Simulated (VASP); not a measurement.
# AuBr: screened Coulomb integrals of an active space by constrained RPA

AuBr, molecule in box, 2 atoms in the cell.

| Functional | Screened Coulomb integral, mean over all pairs of target states (eV) | Bare Coulomb integral, mean over all pairs (eV) | Screened exchange between different states, mean (eV) | Bare exchange between different states, mean (eV) |
|---|---|---|---|---|
| LDA | 5.89 | 9.13 | 0.27 | 0.35 |
| PBE | 5.86 | 9.09 | 0.26 | 0.34 |
| r2SCAN | 6.12 | 9.13 | 0.27 | 0.34 |
| PBE0 | 6.60 | 8.99 | 0.26 | 0.33 |
| HSE06 | 6.28 | 9.00 | 0.26 | 0.33 |

Limits: the molecule sits in a small periodic box, whose images bear on all the integrals, and no larger one was tried.

## Input of the first row

INCAR.step1:
```
ALGO = Normal
EDIFF = 1E-7
ENCUT = 350
GGA = CA
ISMEAR = -1
LASPH = T
LCHARG = F
LWAVE = T
NELM = 150
PREC = Accurate
SIGMA = 0.02
```

INCAR.step2, as INCAR.step1 but for:
```
- ALGO = Normal
- NELM = 150
+ ALGO = Exact
+ LOPTICS = T
+ NBANDS = 129
+ NELM = 1
```

INCAR.step3:
```
ALGO = CRPA
ENCUT = 350
ENCUTGW = 90
GGA = CA
ISMEAR = -1
LASPH = T
LCHARG = F
LOCALIZED_BASIS = BLOCH
LWAVE = F
NBANDS = 132
NCRPA_BANDS = 8 9 10
NTARGET_STATES = 8 9 10
PREC = Accurate
PRECFOCK = Fast
SIGMA = 0.02
```

KPOINTS:
```
k-points
0
Gamma
  1 1 1
```

POSCAR:
```
AuBr
1.0
    7.0000000000      0.0000000000      0.0000000000
    0.0000000000      5.7100000000      0.0000000000
    0.0000000000      0.0000000000      6.0100000000
Br Au
1 1
Direct
    0.6429142800      0.4378634000      0.5839018300
    0.3570857200      0.5621366000      0.4160981700
```

Commands (each step's output is kept before the next begins):
```
cat potpaw_LDA.64/Br_GW/POTCAR potpaw_LDA.64/Au_GW/POTCAR > POTCAR
cp INCAR.step1 INCAR
mpirun -np 4 vasp_std > vasp.out
cp INCAR.step2 INCAR
mpirun -np 4 vasp_std > vasp.out
cp INCAR.step3 INCAR
mpirun -np 4 vasp_std > vasp.out
```

Changes of the last row against the first:
```
(all steps)
- GGA = CA
+ GGA = PE
+ LHFCALC = True
+ HFSCREEN = 0.2
- cat potpaw_LDA.64/Br_GW/POTCAR potpaw_LDA.64/Au_GW/POTCAR > POTCAR
+ cat potpaw_PBE.64/Br_GW/POTCAR potpaw_PBE.64/Au_GW/POTCAR > POTCAR
```

VASP 6.6.1 took 86 s on 4 cores (Intel Xeon Platinum 8488C (Sapphire Rapids)), a shared host.
